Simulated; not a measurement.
**Polymorphs of Ga₃PN₂**

The calculation used DFT PBE, scalar-relativistic, plane waves, PAW. Settings: cutoff 420 eV, Γ-centred meshes spaced at most about 0.3 Å⁻¹, and about 0.25 Å⁻¹ or finer for metals (2π included), Gaussian smearing. No spin polarisation.

Energies over the elements count from the elements' standard structures at the same level (N₂ as a molecule), with no fitted energy shifts. The references include black phosphorus.

These are static total energies at zero pressure. Only the structures computed here compete, so a lower one can exist. The zero gap of R-3m, P6/mmm may come from the functional, which often closes small gaps. The reference form of P is held partly by dispersion forces, which this level lacks.

Invented guesses were relaxed alike, and ends that match in structure were merged. ΔE counts from the first row. Coordination counts N or P atoms around Ga (for each partner element, those within 1.25 times its shortest distance or 1.15 times the sum of covalent radii, where it is the nearest in units of that sum or under 1.3). The ends were matched against large subsets of the Crystallography Open Database and the Materials Project, so a missing match doesn't prove that a structure is unreported.

```tsv
#	reached from	type and space group	atoms	Å³/atom	coordination	ΔE (meV/atom)	gap on mesh (eV)	in databases
1	Li3GdBi2 type (P-3m1)	P-3m1 (No. 164)	6	12.1	Ga 6	0	0.00	no match
2	Tb2Al3Pt type (R-3m)	R-3m (No. 166)	6	18.8	Ga 4	396	0.00	no match
3	LaNi3Rh2 type (P6/mmm)	P6/mmm (No. 191)	6	13.1	Ga 4	409	0.00	no match
```

The lowest: Space group P-3m1 (No. 164), trigonal, a = 3.164 Å, c = 8.383 Å. Ga on a site of symmetry -3m is surrounded by 6 N at 2.21 Å; Ga on a site of symmetry 3m has 3 N at 2.18 Å and 3 P at 2.53 Å; around P lie 6 Ga at 2.53 Å; N is surrounded by 6 Ga at 2.18–2.21 Å. Its energy over the elements is +0.18 eV/atom. The separate elements lie lower, so it is unstable against them. An observed structure of this formula, if there is one, may be missing.

```cif
data_structure
_symmetry_space_group_name_H-M 'P-3m1'
_symmetry_Int_Tables_number 164
_cell_length_a 3.1645
_cell_length_b 3.1645
_cell_length_c 8.3834
_cell_angle_alpha 90.000
_cell_angle_beta 90.000
_cell_angle_gamma 120.000
_cell_volume 72.70
loop_
_atom_site_label
_atom_site_type_symbol
_atom_site_symmetry_multiplicity
_atom_site_Wyckoff_symbol
_atom_site_fract_x
_atom_site_fract_y
_atom_site_fract_z
_atom_site_occupancy
Ga1 Ga 1 b 0.00000 0.00000 0.50000 1
Ga2 Ga 2 d 0.66667 0.33333 0.79048 1
P1 P 1 a 0.00000 0.00000 0.00000 1
N1 N 2 d 0.66667 0.33333 0.35141 1
```

The second: Space group R-3m (No. 166), trigonal, a = 5.733 Å, c = 11.861 Å. Ga is surrounded by 2 N at 1.96 Å and 2 P at 2.58 Å; P is surrounded by 6 Ga at 2.58 Å; N is surrounded by 3 Ga at 1.96 Å. Counting N or P atoms around Ga, the first has Ga 6 and the second has Ga 4. Cells relaxed within their symmetry can be saddle points.

```xyz
6
Lattice="2.8666 1.6550 3.9536 -2.8666 1.6550 3.9536 0.0000 -3.3100 3.9536" Properties=species:S:1:pos:R:3 pbc="T T T"
Ga   -1.4333    0.8275    1.9768
Ga    1.4333    0.8275    1.9768
Ga    0.0000   -1.6550    1.9768
P     0.0000    0.0000    0.0000
N     0.0000    0.0000    8.8259
N     0.0000    0.0000    3.0351
```

Some types were kept out of the candidates beforehand, so the set may lack a known form.
